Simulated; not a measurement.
# Zn₅BiO polymorphs, one row open

These are results of an electronic-structure code, DFT PBE, scalar-relativistic, plane waves, PAW, not measurements. Settings: cutoff 420 eV, Γ-centred meshes spaced at most about 0.3 Å⁻¹, and about 0.25 Å⁻¹ or finer for metals (2π included), Gaussian smearing. No spin polarisation.

All energies are static (0 K, no zero-point motion). Rows are sorted by volume; energies count from the lowest form computed. Coordination counts Bi or Zn atoms around O (for each partner element, those within 1.25 times its shortest distance or 1.15 times the sum of covalent radii, where it is the nearest in units of that sum or under 1.3; the shortest distance is added where it is long for a bond). The table shows 5 of 6 forms computed.

```
row   form    source  atoms    coordination  V (Å³/atom)  gap on mesh (eV)  ΔE (meV/atom)
  1   P3m1  invented      7  O 6 from 2.2 Å         17.3                 0              ?
  2   P3m1  invented      7             O 4         18.1                 0              0
  3   F222  invented      7             O 4         18.6                 0             78
  4  F-43m  invented      7             O 4         19.2                 0             91
  5   P3m1  invented      7             O 4         19.5                 0             80
```

The cell of row 1:

```
Zn Bi O
1.0
     3.19673    0.00000    0.00000
    -1.59837    2.76845    0.00000
     0.00000    0.00000   13.69606
Zn Bi O
5 1 1
Direct
  0.33333 0.66667 0.47448
  0.66667 0.33333 0.65830
  0.00000 0.00000 0.33023
  0.66667 0.33333 0.18617
  0.00000 0.00000 0.79995
  0.33333 0.66667 0.99265
  0.00000 0.00000 0.56823
```

Q: How far above the lowest form does the open row lie?

A: 57 meV/atom, which puts it above row 2 and below row 3. Counting Bi or Zn atoms around O, row 1 has O 6 from 2.2 Å and the lowest form (row 2) has O 4.

An observed structure of this formula, if there is one, may be missing.

The k mesh leaves some 4 meV/atom of noise in the energy of each metallic cell. Spin–orbit coupling, which can matter for Bi, is left out. Cells relaxed within their symmetry can be saddle points. Some structure types and database cells were kept out of the candidates from the start, so a known form may be missing.
